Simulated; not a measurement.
**HfZr4C3: competing structures**

The calculation used DFT PBE, scalar-relativistic, plane waves, PAW. Settings: cutoff 420 eV, Γ-centred meshes spaced at most about 0.3 Å⁻¹, and about 0.25 Å⁻¹ or finer for metals (2π included), Gaussian smearing. No spin polarisation.

The zero of energy is the elements' standard structures at the same level; no fitted shifts are applied.

Temperature and zero-point effects are left out. The comparison covers the computed candidates alone. Spin–orbit coupling, which can matter for Hf, is left out. The reference form of C is held partly by dispersion forces, which this level lacks.

Invented guesses were relaxed alike, and ends that match in structure were merged. ΔE counts from the first row. Coordination counts C atoms around Hf and Zr (those within 1.25 times the shortest such distance or 1.15 times the sum of covalent radii, 1.27 where that leaves under three; the shortest distance is added where it exceeds 1.18 times the sum of covalent radii; a slash parts the counts of unlike sites). The ends were matched against large subsets of the Crystallography Open Database and the Materials Project, so a missing match doesn't prove that a structure is unreported.

```json
{"#": "1", "reached from": "a cell proposed by chemical analogy", "type and space group": "R-3m (No. 166)", "atoms": "8", "Å³/atom": "16.2", "coordination": "Hf 6, Zr 3", "ΔE (meV/atom)": "0", "gap on mesh (eV)": "0.00", "in databases": "no match"}
{"#": "2", "reached from": "a cell proposed by chemical analogy", "type and space group": "C2/m (No. 12)", "atoms": "8", "Å³/atom": "16.2", "coordination": "Hf 4, Zr 3/4", "ΔE (meV/atom)": "45", "gap on mesh (eV)": "0.00", "in databases": "no match"}
{"#": "3", "reached from": "a cell proposed by chemical analogy", "type and space group": "R-3m (No. 166)", "atoms": "8", "Å³/atom": "16.0", "coordination": "Hf 2 from 3.9 Å, Zr 3/6", "ΔE (meV/atom)": "71", "gap on mesh (eV)": "0.00", "in databases": "no match"}
```

The lowest: Space group R-3m (No. 166), trigonal, a = 3.334 Å, c = 40.274 Å. Zr on its first site has 3 C at 2.26 Å and 3 Hf at 3.20 Å; Zr on its second site has 3 C at 2.30 Å and 9 Zr at 3.16–3.33 Å; Hf is surrounded by 6 C at 2.36 Å and 6 Zr at 3.20 Å; C on a site of symmetry 3m has 3 Zr at 2.26 Å and 3 Hf at 2.36 Å; around C on a site of symmetry -3m lie 6 Zr at 2.30 Å. Its energy over the elements is −0.71 eV/atom. It lies below the elements, which doesn't yet make it stable against other compounds or structures. An observed structure of this formula, if there is one, may be missing.

Space group R-3m:H (No. 166). a = 3.334 Å, b = 3.334 Å, c = 40.274 Å, α = 90.00°, β = 90.00°, γ = 120.00°
```
atom  site  symmetry       x       y       z
  Zr    6c        3m  0.3333  0.6667  0.0636
  Zr    6c        3m  0.0000  0.0000  0.1977
  Hf    3a       -3m  0.0000  0.0000  0.0000
   C    6c        3m  0.6667  0.3333  0.0339
   C    3b       -3m  0.3333  0.6667  0.1667
```

The second: Space group C2/m (No. 12), monoclinic, a = 10.515 Å, b = 4.659 Å, c = 7.381 Å, β = 134.3°. Around Zr on its first site lie 4 C at 2.25–2.33 Å, 8 Zr at 3.17–3.36 Å and 3 Hf at 3.24–3.37 Å; Zr on its second site has 3 C at 2.29–2.36 Å, 9 Zr at 3.16–3.46 Å and 3 Hf at 3.32–3.39 Å; Hf is surrounded by 4 C at 2.33–2.38 Å and 12 Zr at 3.24–3.39 Å; C on a site of symmetry 2/m is surrounded by 4 Zr at 2.25–2.36 Å and 2 Hf at 2.33 Å; 1 more site not described. Counting C atoms around Hf and Zr, the first has Hf 6, Zr 3 and the second has Hf 4, Zr 3/4. Cells relaxed within their symmetry can be saddle points. Some types were kept out of the candidates beforehand, so the set may lack a known form.
